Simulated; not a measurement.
## Tl2HgGeSe4: relaxation

Run with:

```bash
dft run input.yaml --threads 2 --pin off --max-ram 2560MiB --backend cpu --events-out ev --progress --plain --runs-dir out
```

Input:

```yaml
crystal:
  lattice:
    - [-4.01408, 4.01408, 3.395092]
    - [4.01408, -4.01408, 3.395092]
    - [4.01408, 4.01408, -3.395092]
  atoms:
    - { symbol: Tl, position: [0.5, 0.0, 0.5] }
    - { symbol: Tl, position: [0.0, 0.5, 0.5] }
    - { symbol: Hg, position: [0.5, 0.5, 0.0] }
    - { symbol: Ge, position: [0.0, 0.0, 0.0] }
    - { symbol: Se, position: [0.40113, 0.40113, 0.35148] }
    - { symbol: Se, position: [0.59887, 0.95035, 0.0] }
    - { symbol: Se, position: [0.04965, 0.04965, 0.64852] }
    - { symbol: Se, position: [0.95035, 0.59887, 0.0] }
  symmetry: { tolerance: 0.0003 }
kpoints:
  mp_grid: { grid: [6, 6, 6], shift: [0, 0, 0] }
magnetization:
  spin_polarized: false
scf:
  occupations: { method: fermi_dirac }
  lower_state_search: "off"
hamiltonian:
  pseudopotentials: { kind: paw }
  xc: r2scan
basis:
  ecutwfc: 500
  fft_grid_basis: typed
relax:
  max_steps: 80
  cell: { p_target: 0.0 }
output:
  forces: true
  stress: true
  eigenvalues: true
  bader: true
  populations: true
  elf: true
  write_potential: true
  volumetric_format: npy
  dos:
    e_range: [-12, 8]
    de: 0.05
    projected: { site_lists: { Ge: [Ge], Hg: [Hg], Se: [Se], Tl: [Tl] } }
  write_density: true
checkpoint:
  read: saved_state
```

Origin of the cell: a known structure type with other elements, at an estimated volume, so it need not be a known compound.

The smearing width isn't typed, so it takes its default of 0.1 eV.

The saved state is a converged single point of the same cell.

Steps («new basis» is an SCF on plane waves selected anew at the same cell):

```tsv
step	ΔF (meV/atom)	max force component (eV/Å)	P (GPa)	volume (Å³)	SCF iterations	step was
1	0.0	0.679	-1.69	218.82	5	accepted
2	-34.0	0.409	1.28	223.74	8	accepted
3	-41.7	0.074	-0.18	223.55	6	accepted
4	-42.1	0.006	0.01	224.04	5	accepted
5	-42.2	0.006	0.01	224.04	6	new basis
```

Step 1, with forces in eV/Å:

```xyz
8
Lattice="-4.014 4.014 3.395 4.014 -4.014 3.395 4.014 4.014 -3.395" Properties=species:S:1:pos:R:3:forces:R:3 pbc="T T T" step=1
Tl    0.000    4.014    0.000    0.000    0.000    0.000
Tl    4.014    0.000    0.000    0.000    0.000    0.000
Hg    0.000    0.000    3.395    0.000    0.000    0.000
Ge    0.000    0.000    0.000    0.000    0.000    0.000
Se    1.411    1.411    1.530   -0.679   -0.679   -0.524
Se    1.411   -1.411    5.260   -0.679    0.679    0.524
Se    2.603    2.603   -1.865    0.679    0.679   -0.524
Se   -1.411    1.411    5.260    0.679   -0.679    0.524
```

Step 2, with forces in eV/Å:

```xyz
8
Lattice="-4.027 4.027 3.450 4.027 -4.027 3.450 4.027 4.027 -3.450" Properties=species:S:1:pos:R:3:forces:R:3 pbc="T T T" step=2
Tl    0.000    4.027    0.000    0.000    0.000    0.000
Tl    4.027    0.000    0.000    0.000    0.000    0.000
Hg    0.000    0.000    3.450    0.000    0.000    0.000
Ge    0.000    0.000    0.000    0.000    0.000    0.000
Se    1.286    1.286    1.489    0.409    0.409   -0.007
Se    1.286   -1.286    5.411    0.409   -0.409    0.007
Se    2.741    2.741   -1.961   -0.409   -0.409   -0.007
Se   -1.286    1.286    5.411   -0.409    0.409    0.007
```

Step 3, with forces in eV/Å:

```xyz
8
Lattice="-4.036 4.036 3.431 4.036 -4.036 3.431 4.036 4.036 -3.431" Properties=species:S:1:pos:R:3:forces:R:3 pbc="T T T" step=3
Tl    0.000    4.036    0.000    0.000    0.000    0.000
Tl    4.036    0.000    0.000    0.000    0.000    0.000
Hg    0.000    0.000    3.431    0.000    0.000    0.000
Ge    0.000    0.000    0.000    0.000    0.000    0.000
Se    1.335    1.335    1.474   -0.074   -0.074   -0.065
Se    1.335   -1.335    5.388   -0.074    0.074    0.065
Se    2.701    2.701   -1.957    0.074    0.074   -0.065
Se   -1.335    1.335    5.388    0.074   -0.074    0.065
```

Step 5, with forces in eV/Å:

```xyz
8
Lattice="-4.041 4.041 3.430 4.041 -4.041 3.430 4.041 4.041 -3.430" Properties=species:S:1:pos:R:3:forces:R:3 pbc="T T T" step=5
Tl    0.000    4.041    0.000    0.000    0.000    0.000
Tl    4.041    0.000    0.000    0.000    0.000    0.000
Hg    0.000    0.000    3.430    0.000    0.000    0.000
Ge    0.000    0.000    0.000    0.000    0.000    0.000
Se    1.329    1.329    1.466   -0.006   -0.006    0.000
Se    1.329   -1.329    5.394   -0.006    0.006    0.000
Se    2.712    2.712   -1.964    0.006    0.006    0.000
Se   -1.329    1.329    5.394    0.006   -0.006    0.000
```

| Quantity | Value |
| --- | --- |
| Free energy lowered by | 42.2 meV/atom |
| Volume change | 2.39 % |
| Final pressure | 0.01 GPa |
| Relaxation steps listed | 5 |
| Formation energy (elements under the same functional, gases as molecules, uncorrected) | -0.409 eV/atom |

Caveats: no spin-orbit coupling, though heavy elements are present; the relaxation held the start's symmetry, so the end may be a saddle point.

It ran for 150 s of wall time on 2 CPU thread(s) of a shared host, from a saved density.
